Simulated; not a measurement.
**Formation energy of LaCu₂ in the AlB2-type structure**

Computed with an electronic-structure code (plane waves, PAW, 420 eV cutoff): PBEsol, scalar-relativistic, no spin polarisation, 10×10×8 k-mesh, Gaussian smearing of 0.05 eV. The datasets are the program's generated set soft_2.

The start was a prototype's sites filled with these elements; the Crystallography Open Database holds the compound in this structure.

It takes space group P6/mmm (No. 191, hexagonal). Conventional cell: a = 4.250 Å, b = 4.250 Å, c = 3.809 Å, α = 90.00°, β = 90.00°, γ = 120.00°. La (site symmetry 6/mmm) is surrounded by 12 Cu at 3.11 Å. Cu (site symmetry -6m2) has 3 Cu at 2.45 Å as nearest neighbours. (Neighbours are counted to 15 % beyond the shortest distance.)

The elements were computed in their standard states with the same datasets, cutoff and functional. Absolute energies hang on the potentials; compare differences alone.

Energy of the relaxed cell (3 atoms, smearing extrapolated to zero): -19339.319 eV. Elements, in eV/atom: La -6161.275, Cu -6588.774.

Task: What is the formation energy?

Result: [-19339.319 − (1 × -6161.275 + 2 × -6588.774)] / 3 = -0.17 eV/atom, or -16 kJ per mole of atoms.

The value is for 0 K, without zero-point energy. A negative value shows stability against the elements alone, not against other compounds or structures.

With 49 valence electrons in the calculation's cell and no magnetic order, the bands, two electrons each, can't all be full or empty: band theory demands a metal. (Only strong correlation, outside this picture, could make a Mott insulator of it.)

For elements this heavy, spin–orbit coupling would shift levels and gaps; it isn't included here. The relaxed cell is 5 % smaller in volume than the cell of this structure in the Crystallography Open Database (20.81 Å³/atom, 1977).

Run time: the PBEsol single point behind this (3 atoms in its input) took 15 s on 4 threads (processor not recorded). The program was a development build.
